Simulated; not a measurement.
# V₃MoS₈ (P-6m2) at 2 levels of theory

One geometry, relaxed with PBE; plane waves with PAW potentials, scalar-relativistic. Collinear spin, ending at 2.8 μB a primitive cell. Gaps are the least over mesh and band path; pressure is positive in compression.

```xyz
12
Lattice="3.1819 0.0000 0.0000 -1.5910 2.7556 0.0000 0.0000 0.0000 27.7781" Properties=species:S:1:pos:R:3 pbc="T T T"
V     0.0000    1.8371   20.9272
V     0.0000    1.8371    6.8509
V     1.5910    0.9185    0.0000
Mo    1.5910    0.9185   13.8890
S     0.0000    1.8371   26.2903
S     0.0000    1.8371   12.3260
S     1.5910    0.9185   19.4387
S     1.5910    0.9185    5.3640
S     0.0000    1.8371    1.4878
S     0.0000    1.8371   15.4521
S     1.5910    0.9185   22.4141
S     1.5910    0.9185    8.3394
```

| level | cutoff (eV) | k mesh | gap (eV) | pressure (GPa) | largest moment (μB) |
| --- | --- | --- | --- | --- | --- |
| PBE | 420 | 12×12×2 | 0 | 0.0 | 0.77 |

Q: What comes out on the same cell with r2SCAN?

A:
| level | cutoff (eV) | k mesh | gap (eV) | pressure (GPa) | largest moment (μB) |
| --- | --- | --- | --- | --- | --- |
| r2SCAN | 500 | 12×12×2 | 0.21 | -0.6 | 0.94 |

The state reached may not be the lowest one. Moments started parallel, and an antiferromagnetic order may lie lower. The cell holds layers, chains or molecules and no dispersion correction was added, so their binding is poorly described.

It was reached by relaxing an invented guess, and it needn't be the stable form of this composition.

Cost: 3 of the runs behind this (inputs of 12 atoms) needed 3 to 8.6 min of wall time each, on 4 threads of Intel Xeon at 2.7 GHz. Of these: r2SCAN single point, 7.6 min; PBE cell relaxation, 8.6 min. Launch command: `dft run input.yaml --threads 4 --pin off --max-ram 8192MiB --backend cpu --events-out ev --progress --plain --runs-dir out`. Each time covers all that its run computed. The hosts were shared with other jobs. The program was a development build.
